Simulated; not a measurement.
YP (zincblende): gap against strain (biaxial in x and y, z held)

YP in the zincblende structure, relaxed with r2SCAN in a plane-wave code, then strained (biaxial in x and y, z held; changes of length per length, axes as in the cell below) with the atoms relaxed again within the symmetry that is left. It is cubic, F-43m (No. 216); conventional cell a = 6.290 Å, 31.10 Å³ an atom. Around Y lie 4 P at 2.72 Å; around P lie 4 Y at 2.72 Å. Note: simulated data, non-magnetic, for a generated structure that need not be the stable one.

```yaml
crystal:
  lattice:
    - [0.00000, 3.14490, 3.14490]
    - [3.14490, 0.00000, 3.14490]
    - [3.14490, 3.14490, 0.00000]
  atoms:
    - { symbol: Y, position: [0.00000, 0.00000, 0.00000] }
    - { symbol: P, position: [0.25000, 0.25000, 0.25000] }
```

Gaps are the least over each mesh (PBE 8×8×8, r2SCAN 8×8×8, HSE06 6×6×6 when unstrained) and the special points, which keep their unstrained names; stress is the change from the unstrained cell, compression positive.

| strain (%) | gap, PBE (eV) | gap, r2SCAN (eV) | gap, HSE06 (eV) | edges, HSE06 | in-plane stress, r2SCAN (GPa) | energy rise, r2SCAN (meV/atom) |
| --- | --- | --- | --- | --- | --- | --- |
| 0.0 | 1.642 | 1.939 | 2.373 | X | 0.00 | 0.0 |
| +4.95 | 1.594 | 1.883 | 2.314 | X | -5.05 | 53.5 |
| +5.17 | 1.592 | 1.880 | 2.311 | X | -5.24 | 58.2 |

Task: Estimate the row for a strain of +2.69 %.

Result:

| strain (%) | gap, PBE (eV) | gap, r2SCAN (eV) | gap, HSE06 (eV) | edges, HSE06 | in-plane stress, r2SCAN (GPa) | energy rise, r2SCAN (meV/atom) |
| --- | --- | --- | --- | --- | --- | --- |
| +2.69 | 1.617 | 1.910 | 2.342 | X | -2.97 | 16.5 |

The meshes of the hybrids are coarse, so their gaps aren't converged to the digits shown.

Wall-clock times with 2 atoms in the input: PBE single point (4 runs), 1.6 to 3.5 s each; r2SCAN single point (4 runs), 3.6 to 7.4 s each; HSE06 single point (4 runs), 39 to 82 s each. They ran on 4 threads of Arm Neoverse N1 or Intel Xeon at 2.5 GHz (Skylake/Cascade Lake), where recorded. The times give a sense of scale, and aren't a controlled comparison. Some hosts were shared with other jobs. The program was a development build.
